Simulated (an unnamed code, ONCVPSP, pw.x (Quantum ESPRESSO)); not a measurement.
## tungsten (fcc): variants of one ONCV potential in the solid

- Element: tungsten (W)
- Generator: ONCVPSP 4.0.1.1 (patched build)
- Type: optimised norm-conserving Vanderbilt (ONCV)
- Functional: PBE
- Relativity: scalar-relativistic
- Frozen core: [Xe] 4f14
- Valence charge: 6
- Reference configuration: 5d4 6s1 6p1
- Partial waves: 6s: rc 2.45 bohr, ncon 3, nbas 6, qcut 2.6 1/bohr, 1 projector; 6p: rc 3.40 bohr, ncon 4, nbas 7, qcut 2.1 1/bohr, 2 projectors, debl 1.7 Ha; 5d: rc 2.65 bohr, ncon 3, nbas 7, qcut 6 1/bohr, 2 projectors, debl 2.7 Ha
- Local potential: polynomial inside 2.00 bohr (lpopt 3, dvloc0 2 Ha)
- Core correction: polynomial model core, fcfact 0.55

Crystal test: fcc W in pw.x 7.5, no spin, 14³ k-points, Fermi–Dirac smearing 0.01 Ry, cutoffs set for each file from its atomic test. The reference is all-electron LAPW (unnamed code) with the same functional, mesh and smearing; V0 and B0 come from Birch–Murnaghan fits to the pressures at five volumes. Errors are pseudo minus all-electron; Δ is the rms difference of the E(V) curves that follow from these fits, minima aligned, over ±6 % about the mean V0. Mesh and smearing are coarse, so the numbers serve the comparison and aren't converged zero-temperature values; the lattice is a test structure that the element need not adopt.

All-electron: a0 = 4.039 Å (V0 = 16.47 Å³/atom), B0 = 280.9 GPa.

Base: The largest radius (3.40 bohr) exceeds half the bond length (2.70 bohr), so the spheres overlap, which is one possible source of error among others.

| change | cutoffs (Ry) | pw.x | a0 (Å) | a0 error (%) | B0 error (%) | Δ (meV/atom) | mean pressure error (GPa) |
| --- | --- | --- | --- | --- | --- | --- | --- |
| base | 50/200 | converged | 4.022 | -0.43 | -1.7 | 12.9 | -3.51 |
| all radii but the core radius scaled by about 0.78 (s 1.92, p 2.66, d 2.08 bohr); local potential polynomial inside 1.56 bohr (lpopt 3, dvloc0 2 Ha) | 80/320 | failed after 3 of 5 volumes: no self-consistency to 1e-9 Ry within 70 iterations | – | – | – | – | – |
| all radii but the core radius scaled by about 0.92 (s 2.24, p 3.12, d 2.42 bohr); local potential polynomial inside 1.84 bohr (lpopt 3, dvloc0 2 Ha) | 50/200 | converged | 4.012 | -0.68 | -1.1 | 20.5 | -5.53 |
| all radii but the core radius scaled by about 1.05 (s 2.58, p 3.58, d 2.78 bohr); local potential polynomial inside 2.10 bohr (lpopt 3, dvloc0 2 Ha) | 50/200 | converged | 4.032 | -0.19 | -2.3 | 5.8 | -1.57 |
| all radii but the core radius scaled by about 1.18 (s 2.88, p 4.02, d 3.12 bohr); local potential polynomial inside 2.36 bohr (lpopt 3, dvloc0 2 Ha) | 50/200 | converged | 4.062 | +0.56 | -2.8 | 16.7 | +4.73 |
| all radii but the core radius scaled by about 1.27 (s 3.12, p 4.32, d 3.36 bohr); local potential polynomial inside 2.54 bohr (lpopt 3, dvloc0 2 Ha) | 50/200 | converged | 4.094 | +1.37 | -1.2 | 42.0 | +12.47 |

Time and hardware: 6 of the runs behind this (ONCVPSP) took 6.2 to 7.7 s of wall time each (median 6.9 s), on one thread of Arm Neoverse N1. Launch command: `oncvpsp.x < W.dat > W.out`. The hosts were shared, so the times are rough.
